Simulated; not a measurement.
Calculated with an electronic-structure code: MnAs, single run

Run with:

```bash
dft run input.yaml --threads 1 --pin off --max-ram 2560MiB --backend cpu --events-out ev --progress --plain --runs-dir out
```

Input:

```yaml
crystal:
  lattice:
    - [2.77568039, 2.77568039, 0.0]
    - [-2.77568039, 2.77568039, 0.0]
    - [0.0, 0.0, 5.55136079]
  atoms:
    - { symbol: Mn, position: [0.0, 0.0, 0.0], spin: 4.1, spin_axis: [0, 0, 1] }
    - { symbol: Mn, position: [0.5, 0.5, 0.5], spin: 4.1, spin_axis: [0, 0, 1] }
    - { symbol: As, position: [0.5, 0.0, 0.25], spin: 0.3, spin_axis: [0, 0, -1] }
    - { symbol: As, position: [0.0, 0.5, 0.75], spin: 0.3, spin_axis: [0, 0, -1] }
kpoints:
  mp_grid: { grid: [5, 5, 3], shift: [0, 0, 0] }
magnetization:
  noncollinear: true
  spin_orbit: true
scf:
  occupations: { method: fermi_dirac, width: 0.0316 }
  initial_density: { chi_scale: 0.1 }
hamiltonian:
  pseudopotentials: { kind: paw_fr }
  xc: pbe
  hubbard:
    projectors: all-electron-ortho-atomic
    sites: [{ species: Mn, l: d, u_eff: 5.71 }]
basis:
  ecutwfc: 420
output:
  forces: true
  stress: true
  eigenvalues: true
```

Origin of the cell: a known structure type with other elements, at an estimated volume, so it need not be a known compound.

Output (shortened):

```
SCF iter   1: F=—  HF=-17504.802917 eV  Δρ=6.13e-2  dr2=9.04e-1  dr2_m=7.37e-1  |M|=8.00e0 ∫|m|=9.56e0 μB mc-row=0.0e0
SCF iter   2: F=—  HF=-17505.212183 eV  Δρ=2.27e-2  dr2=5.50e-1  dr2_m=1.02e-2  |M|=8.00e0 ∫|m|=9.88e0 μB mc-row=0.0e0  defer=1
SCF iter   3: F=—  HF=-17505.426406 eV  Δρ=4.44e-3  dr2=1.84e-2  dr2_m=6.76e-4  |M|=8.00e0 ∫|m|=9.96e0 μB mc-row=0.0e0  defer=56
SCF iter   4: F=—  HF=-17505.610111 eV  Δρ=3.75e-3  dr2=1.35e-2  dr2_m=2.88e-4  |M|=8.00e0 ∫|m|=9.99e0 μB mc-row=0.0e0  defer=62
SCF iter   5: F=—  HF=-17505.698311 eV  Δρ=2.09e-3  dr2=2.30e-3  dr2_m=9.21e-5  |M|=8.00e0 ∫|m|=1.00e1 μB mc-row=0.0e0  defer=62
SCF iter   6: F=—  HF=-17505.742017 eV  Δρ=1.11e-3  dr2=6.88e-4  dr2_m=5.70e-5  |M|=8.00e0 ∫|m|=1.00e1 μB mc-row=0.0e0  defer=62
SCF iter   7: F=—  HF=-17505.763718 eV  Δρ=4.59e-4  dr2=8.44e-5  dr2_m=1.69e-5  |M|=8.00e0 ∫|m|=1.00e1 μB mc-row=0.0e0  defer=62
SCF iter   8: F=—  HF=-17505.775193 eV  Δρ=3.38e-4  dr2=5.23e-5  dr2_m=2.00e-5  |M|=8.00e0 ∫|m|=1.00e1 μB mc-row=0.0e0  defer=62
SCF iter   9: F=—  HF=-17505.786739 eV  Δρ=2.15e-4  dr2=1.54e-5  dr2_m=9.20e-6  |M|=8.00e0 ∫|m|=1.00e1 μB mc-row=0.0e0  defer=62
SCF iter  10: F=—  HF=-17505.786779 eV  Δρ=9.60e-5  dr2=6.89e-6  dr2_m=3.86e-7  |M|=8.00e0 ∫|m|=1.00e1 μB mc-row=0.0e0  defer=61
SCF iter  11: F=—  HF=-17505.786798 eV  Δρ=5.34e-5  dr2=2.03e-6  dr2_m=2.21e-7  |M|=8.00e0 ∫|m|=1.00e1 μB mc-row=0.0e0  defer=61
SCF iter  12: F=—  HF=-17505.786807 eV  Δρ=3.96e-5  dr2=8.85e-7  dr2_m=2.49e-7  |M|=8.00e0 ∫|m|=1.00e1 μB mc-row=0.0e0  defer=61
SCF iter  13: F=—  HF=-17505.786808 eV  Δρ=7.98e-6  dr2=1.14e-8  dr2_m=3.32e-8  |M|=8.00e0 ∫|m|=1.00e1 μB mc-row=0.0e0
SCF iter  14: F=-17505.786808 eV  HF=-17505.786808 eV  Δρ=5.10e-6  dr2=1.26e-8  dr2_m=1.04e-8  |M|=8.00e0 ∫|m|=1.00e1 μB mc-row=0.0e0
SCF 1 converged in 14 iterations: F = -17505.786808 eV  dr2 = 1.26e-8
SCF converged after 14 iterations
Magnetization: |M| = 8.0016 μB,  M = (-0.0000, +0.0000, +8.0016) μB
Absolute magnetization: 10.0150 μB (∫|m|, with the PAW one-centre terms)
  site 0: m = (-0.0000, +0.0000, +4.0987) μB, |m| = 4.0987 μB  (R = 0.99 Å)
  site 1: m = (-0.0000, +0.0000, +4.0987) μB, |m| = 4.0987 μB  (R = 0.99 Å)
  site 2: m = (+0.0000, +0.0000, -0.3203) μB, |m| = 0.3203 μB  (R = 0.99 Å)
  site 3: m = (+0.0000, -0.0000, -0.3203) μB, |m| = 0.3203 μB  (R = 0.99 Å)
Free energy (F): -17505.786808 eV
Harris-Foulkes:  -17505.786808 eV  (|F-HF|=4.30e-8)
Internal energy: -17505.783291 eV  (E = F + TS)
E sigma→0 (E₀):  -17505.785050 eV
Entropy (-TS):   -0.003517 eV (-0.879 meV/atom)
Fermi energy:    9.349664 eV
--- Per-component energies (eV) ---
  E_band       = -1155.449521
  E_kinetic    = 807.026053
  E_local      = -8540.175974  (includes V_loc(G=0)·N_el)
  E_nonlocal   = -842.293276
  E_hartree    = 4016.138064
  E_xc         = -383.462309
  E_vxc        = -446.178080  (∫ρ·V_xc dr)
  E_hubbard    = 2.693177  (on-site DFT+U / exact-exchange correction)
  E_vhub       = -24.817016  (the Hubbard potential's part of the band-sum identity)
  E_paw        = -6277.954847  (= ΣΔE_a)
  E_vpaw       = -141.281593  (= ΣTr[D̂ρ^β])
  E_aug_tail   = -0.000003  (compensation charges beyond the density's cutoff)
  E_ewald      = -6287.754175
  E_smearing   = -0.003517  (= −TS)
  Σ components = -17505.786808   (vs F -17505.786808, Δ=0.00e0)
--- Hubbard shell moments (per corrected site; Tr N, ν in electrons; μ in μ_B) ---
  shell 0: Tr N=5.2896  μ_S=(+0.0000, +0.0000, +4.4850)  μ_L=(+0.0000, +0.0000, +0.0113)  μ=(+0.0000, +0.0000, +4.4963)  ν=0.0346 along (+0.000, -0.000, +1.000)
  shell 1: Tr N=5.2896  μ_S=(+0.0000, +0.0000, +4.4850)  μ_L=(+0.0000, +0.0000, +0.0113)  μ=(+0.0000, +0.0000, +4.4963)  ν=0.0346 along (+0.000, +0.000, +1.000)
--- Forces (eV/Å), atoms counted from 1 ---
  atom   1  Mn     0.000000    -0.000000    -0.000000
  atom   2  Mn     0.000000    -0.000000    -0.000000
  atom   3  As    -0.000000     0.000000     0.000000
  atom   4  As    -0.000000     0.000000     0.000000
  max |Σ_I F_I| component: 3.15e-16 eV/Å
--- Stress (GPa, compression-positive) ---
       15.724565       0.000000      -0.000000
        0.000000      15.724565      -0.000000
       -0.000000      -0.000000      14.554309
  P = ⅓ Tr σ = 15.3345 GPa (153.345 kbar)
Occupation matrices written to <dir>
```

Caveats: one start, so the magnetic state may not be the lowest; the SCF threshold is looser than advised for a stress; the k mesh is coarse if the cell is a metal.

It ran for 45 s on 1 thread of Intel(R) Xeon(R) Platinum 8375C CPU @ 2.90GHz (Ice Lake), with other jobs on the host, peak memory 0.77 GiB, from the program's own first density.
